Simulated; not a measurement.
SnGeO2: relaxation step by step

A trial structure of SnGeO2 was built thus: random cell by space group and Wyckoff sites (P-6m2, No. 187). Lengths were set from tabulated atomic sizes, so they are only a guess.

```xyz
4
Lattice="3.6672 0.0000 0.0000 -1.8336 3.1759 0.0000 0.0000 0.0000 6.6565" Properties=species:S:1:pos:R:3 pbc="T T T"
Sn    0.0000    0.0000    3.3283
Ge    0.0000    2.1173    3.3283
O     0.0000    0.0000    0.0000
O     1.8336    1.0586    0.0000
```

Method: DFT PBE, scalar-relativistic, plane waves, PAW. Cutoff 420 eV, Gaussian smearing, Γ-centred meshes. Cell and atoms relax first on a coarse mesh and then on a finer one. In between, the cell is made exact in the group found at 0.06 Å. In metals the finer mesh still leaves noise of several meV/atom or more. The steps can't lower the symmetry of their start. No spin polarisation.

Steps on the 6×6×4 mesh (4 atoms, 18 steps). The free energy counts from the last step; the plane-wave basis is renewed at times, which shifts energy and pressure.

```csv
step,ΔF (meV/atom),V (Å³/atom),P (GPa)
1,1803.6,19.38,31.32
2,1348.1,21.14,15.04
3,1061.4,21.82,5.05
4,888.4,21.61,0.86
5,718.2,21.01,-1.43
6,533.8,20.26,-3.08
7,361.5,19.33,-3.62
8,218.7,18.28,-2.22
9,137.7,17.65,-1.70
10,131.9,17.15,0.88
11,131.6,17.24,0.17
12,51.6,17.24,4.90
13,18.6,17.72,3.10
14,11.0,18.94,-1.02
15,8.5,18.62,-0.14
16,0.6,18.62,0.43
17,0.4,18.78,0.12
18,0.0,18.78,0.13
```

The relaxed structure, after a last relaxation on the converged mesh:

```xyz
4
Lattice="4.6616 0.0000 0.0000 -2.3308 4.0370 0.0000 0.0000 0.0000 4.0257" Properties=species:S:1:pos:R:3 pbc="T T T"
Sn    0.0000    0.0000    2.0128
Ge    0.0000    2.6914    2.0128
O     0.0000    0.0000    0.0000
O     2.3308    1.3457    0.0000
```

The symmetry stays P-6m2 (No. 187). The volume per atom shrinks by 2.3 %, from 19.4 to 18.9 Å³. The shortest distance goes from 2.12 Å (Sn–Ge and O–O) to 2.01 Å (Sn–O). The ratio c/a of the conventional cell changes by a factor of 0.48. The energy falls by about 1.8 eV/atom (the start's value is from the coarse mesh). Around Sn lie 2 O at 2.01 Å and 3 Ge at 2.69 Å; Ge is surrounded by 3 Sn at 2.69 Å; O on its first site has 2 Sn at 2.01 Å and 3 O at 2.69 Å; 1 more site not described.

For SnGeO2, the volume per atom is 18.94 Å³, the density is 4.90 g/cm³ and the formation energy is +0.60 eV/atom. The gap on the 12×12×12 mesh of the 4-atom cell is 0 eV (a metal).

The zero of energy is the elements' standard structures at the same level (O₂ as a molecule); no fitted shifts are applied. The references include grey tin.

The last run used Gaussian smearing of 0.10 eV. The cell is a metal run without spin; a magnetic state may lie lower. Symmetry constrained the relaxation, so the result can be a saddle point. In all, the 3 runs took 5.9 min on 1 thread of Intel(R) Xeon(R) Processor @ 2.70GHz (shared host). Another cell of SnGeO2 relaxed alike, in P4mm, lies 1.61 eV/atom lower, so this cell isn't the stable form at this level.
